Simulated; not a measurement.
Method: DFT PBE, scalar-relativistic, plane waves, PAW. Settings of the last relaxation (7-atom cell): 420 eV, 12×12×2 k points, Gaussian smearing of 0.10 eV, no spin polarisation.

Formation energies are uncorrected and refer to the elements' standard structures at the same level (O₂ as a molecule).

Problem. Suggest a trial structure for a trigonal metal with formula Al6O, with a formation energy near −0.58 eV/atom and about 15 Å³ per atom, in a cell of 7 atoms.

Solution. Al6O, space group P3m1 (No. 156). Al on its first site has 3 O at 1.92 Å and 9 Al at 2.79–2.89 Å; Al on its second site is surrounded by 1 O at 2.06 Å and 9 Al at 2.89 Å; around Al on its third site lie 12 Al at 2.84–2.89 Å; O is surrounded by 3 Al at 1.92 Å and 1 Al at 2.06 Å; 3 more sites not described.

```
Al O
1.0
     2.88639    0.00000    0.00000
    -1.44320    2.49969    0.00000
     0.00000    0.00000   14.48804
Al O
6 1
Direct
  0.33333 0.66667 0.06946
  0.00000 0.00000 0.86179
  0.66667 0.33333 0.69921
  0.00000 0.00000 0.38155
  0.33333 0.66667 0.54079
  0.66667 0.33333 0.22409
  0.00000 0.00000 0.00410
```

The volume per atom is 14.93 Å³. The density is 2.83 g/cm³. The formation energy is −0.58 eV/atom and the gap on the 12×12×2 mesh of the 7-atom cell is 0 eV (a metal).

It was reached by relaxing an invented guess, and it needn't be the stable form of this composition. Other answers may fit too; this one was computed.

A later test with randomly moved atoms came back to the same energy, though modes that don't fit the test's cell weren't probed.

Wall times with 7 atoms in the input, where recorded: PBE single point (2 runs), 7.4 to 7.5 s each; PBE cell relaxation (2 runs), 12 to 29 s each. They ran on one thread of Intel Xeon 6975P-C (Granite Rapids). Launch command: `dft run input.yaml --threads 1 --pin off --max-ram 2560MiB --backend cpu --events-out ev --progress --plain --runs-dir out`. Each time covers all that its run computed. The hosts were shared with other jobs. The program was a development build.
